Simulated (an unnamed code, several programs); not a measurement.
La2AsN, ordered on the rocksalt lattice (R-3m) with 4 atoms a cell, relaxed with r2SCAN in the unnamed code (plane waves, PAW): space group R-3m (No. 166), trigonal; conventional cell a = 4.028 Å, c = 20.213 Å, 23.67 Å³ an atom. N has 6 La at 2.74 Å; As has 6 La at 3.02 Å; La has 3 N at 2.74 Å and 3 As at 3.02 Å. The cell was then scaled with its shape and fractional coordinates held, which makes it stiffer than a relaxed compression. All values are calculated for a non-magnetic cell, which may be hypothetical.

```
V (Å³/atom)  E (meV/atom)
     22.251         27.46
     23.671          0.00
     24.382          5.86
     25.092         22.32
```

(1) Pass a cubic E = c₀ + c₁u + c₂u² + c₃u³, with u = V − 23.849 Å³, through these points.

(2) Where is the minimum, and what bulk modulus follows?

(3) Predict the energy and the pressure at the withheld volume, 22.961 Å³.

Answers

(1) c₀ = 0.37, c₁ = +4.213, c₂ = 11.880, c₃ = -0.8545 (meV and Å³).

(2) dE/du = 0 at u = -0.174, so V₀ = 23.67 Å³. B = V₀ d²E/dV² = 23.67 × (2c₂ + 6c₃u) = 23.67 × 24.653 = 584 meV/Å³, and 1 meV/Å³ is 0.16022 GPa: 94 GPa. A third-order Birch-Murnaghan fit to all five points gives 23.67 Å³ and 93 GPa.

(3) With u = -0.888: E ≈ 6.60 meV and P = −dE/dV ≈ +3.03 GPa. The run gives 6.49 meV and, from its stress, +3.01 GPa.

Cost: 5 of the runs behind this (r2SCAN single point; inputs of 4 atoms) took 6.5 to 8 s of wall time each (median 7.4 s), on 2 threads of Arm Neoverse V2. Launch command: `dft run input.yaml --threads 2 --pin off --max-ram 2764MiB --backend cpu --events-out ev --progress --plain --runs-dir out`. The hosts were shared, and the unnamed code was a development build.
